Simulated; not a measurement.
P started on a N site in β-Si3N4, 42 atoms, charge +1 (first site at 0.700, 0.670, 0.417 in fractions of the cell)

All numbers come from an electronic-structure code (PAW, plane waves, no spin–orbit coupling) at the single k point (¼, ¼, ¼) without its symmetry partners. The atoms were relaxed with PBEsol in a fixed cell; other functionals are single points on those atoms unless said otherwise. The valence top and gap of the host come from its small cell on a dense mesh, with the band extrema sought between the mesh points, lined up by the mean potential, PBEsol gap 4.19 eV, HSE06 (atoms relaxed with HSE06) gap 5.76 eV. The charge correction uses an assumed dielectric constant of 8.

Relaxed structure:

```
CELL_PARAMETERS angstrom
7.62472 0.00000 0.00000
-3.81236 6.60320 0.00000
0.00000 0.00000 8.73130
ATOMIC_POSITIONS crystal
Si 0.18012 0.76655 0.08094
Si 0.14939 0.75664 0.41692
Si 0.18010 0.76650 0.75296
Si 0.23762 0.40362 0.08314
Si 0.23128 0.40247 0.41701
Si 0.23749 0.40351 0.75082
Si 0.59409 0.82629 0.08199
Si 0.53626 0.86899 0.41697
Si 0.59406 0.82626 0.75203
Si 0.83281 0.23369 0.24774
Si 0.83272 0.23362 0.58612
Si 0.83126 0.23245 0.91694
Si 0.77165 0.58447 0.22786
Si 0.77161 0.58452 0.60590
Si 0.77311 0.59482 0.91690
Si 0.41170 0.17087 0.24761
Si 0.41156 0.17083 0.58622
Si 0.41280 0.17391 0.91691
N 0.33590 0.66298 0.08488
N 0.30398 0.65657 0.41698
N 0.33586 0.66295 0.74903
N 0.67038 0.32989 0.24615
N 0.67028 0.32988 0.58774
N 0.67350 0.33528 0.91691
N 0.33407 0.02828 0.08235
N 0.35180 0.01880 0.41692
N 0.33402 0.02825 0.75150
N 0.97679 0.29851 0.08328
N 0.96952 0.29243 0.41698
N 0.97664 0.29833 0.75066
N 0.70000 0.67140 0.07522
N 0.70023 0.67166 0.75867
N 0.65819 0.97671 0.24497
N 0.65804 0.97663 0.58898
N 0.66985 0.97136 0.91705
N 0.02941 0.70268 0.24341
N 0.02931 0.70270 0.59037
N 0.03372 0.69684 0.91689
N 0.30354 0.32522 0.25247
N 0.30335 0.32511 0.58147
N 0.30603 0.32829 0.91692
P 0.67895 0.68498 0.41687
```

Chemical potentials μ are those of reference phases of the elements at zero temperature by the same functional (the usual solids, diamond for C, grey Sn, and the molecules H2, N2, O2, F2, Cl2, Br2 and S8).

```
                      functional  E(defect) − E(host) − Σ nμ + q·E_VBM (eV)  monopole (eV)  alignment (eV)  formation energy at E_F = VBM (eV)  moment (μB)              wall time, shared host
                          PBEsol                                       4.40           0.33            0.08                                4.81          1.0  5.7 s on NVIDIA GB200 (relaxation)
HSE06 (atoms relaxed with HSE06)                                       3.66           0.33            0.09                                4.08          1.0   13 s on NVIDIA GB200 (relaxation)
```

HSE06 (atoms relaxed with HSE06) one-electron levels near the gap (the ten most localised at most), from the host's valence top, not corrected for the charge's images:

```csv
level (eV),spin,filling,atoms sharing it,element of the atom with most weight
-0.20,down,1.00,12.9,spread
0.14,up,1.00,5.7,P
2.26,down,0.00,3.0,P
5.95,up,0.00,20.8,spread
6.06,down,0.00,24.4,spread
```

PBEsol tends to spread a hole over several anions where a hybrid would trap it on one, and single points on PBEsol atoms lack that distortion.

All elements are taken at their own reference at once; growth conditions shift these energies, within the limits that competing phases set.

One k point and a cell of this size can leave errors of several tenths of an eV in such numbers.

The positive charge leaves an unpaired electron on a phosphorus-centred defect, with the hole in an empty spin-down state in the lower-middle part of the HSE06 gap. Phosphorus has the same valence as nitrogen, so the substitution itself supplies no carrier; the hole comes from removing an electron. Because phosphorus is less electronegative, its 3p lone pair lies higher than the N 2p states that form the valence top, which makes it the natural place for that hole. The nearly planar arrangement of P and its three Si neighbours suggests an orbital of mainly p character perpendicular to that plane.

The formation energy is substantial with both functionals, even with the Fermi level at the valence top. This probably reflects the replacement of strong, polar Si–N bonds by weaker Si–P bonds, together with the strain of fitting a larger atom into the nitrogen site. The empty level at 2.26 eV is not a thermodynamic transition level, and without the neutral state the calculation cannot show whether phosphorus is a stable hole trap.
